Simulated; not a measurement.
**BaAg2SnSe4, a known structure type with other elements, at an estimated volume**

```
CELL_PARAMETERS angstrom
-3.59477 3.69918 4.20341
3.59477 -3.69918 4.20341
3.59477 3.69918 -4.20341
ATOMIC_POSITIONS crystal
Sn 0.50000 0.50000 0.00000
Ba 0.00000 0.00000 0.00000
Ag 0.70920 0.20920 0.50000
Ag 0.29080 0.79080 0.50000
Se 0.85125 0.85325 0.38400
Se 0.46925 0.46725 0.61600
Se 0.14875 0.53275 0.00200
Se 0.53075 0.14675 0.99800
```

The numbers come from plane-wave PAW DFT: r2SCAN, no spin polarisation, 500 eV, 5×5×5 Γ-centred k points, fermi-dirac occupations (width 0.1 eV). Nothing was relaxed.

**Contacts.** Sn–Se at 2.40 Å: least valence density 0.63 e/Å³ and ELF 0.51 there. Ag–Se at 2.65 Å: least valence density 0.35 e/Å³ and ELF 0.21 there. Ba–Se at 3.45 Å: least valence density 0.10 e/Å³ and ELF 0.07 there, a closed-shell (ionic or weak) contact. Both are smooth PAW fields, read partly inside the augmentation spheres.
**Stress.** The pressure is 3.6 GPa (compression positive), so with the atoms held at these fractions the cell would first expand; the forces are large, so a full relaxation may end otherwise.
**Forces.** The largest is on Se5 (and as large on other atoms): 2.04 eV/Å, components (1.22, 1.13, 1.18). It makes 178° with the line to a nearest neighbour, Sn1 at 2.40 Å, pointing away from it.
**Band edges.** Within 0.7 eV of the edges, the states project mainly on Se p (68 %) and Ag d (24 %) below the gap and on Ag s (42 %), Se s (18 %) and Se p (17 %) above it.
**Electronic structure.** The gap is 0.66 eV, indirect (the least direct gap found is 1.61 eV).
**Formation energy.** -0.80 eV an atom against the elements' usual phases (free molecules for gases, crystals otherwise, with no correction for O₂ or N₂), so it is bound against them; other compounds may still compete. Relaxing would lower it.
**Charges.** Bader charges in e: Ba +1.52, Ag +0.32, Sn +1.40, Se -0.89. In the mean Ba gives up most and Se takes most.

Origin: a known structure type with other elements, at an estimated volume, so it need not be a known compound. Caveats: no spin-orbit coupling, which can shift this gap by tenths of an eV; atoms or cell far from equilibrium.

Cost: the run behind this (8 atoms in its input) took 2.4 min of wall time on one thread (processor not recorded). The program was a development build.
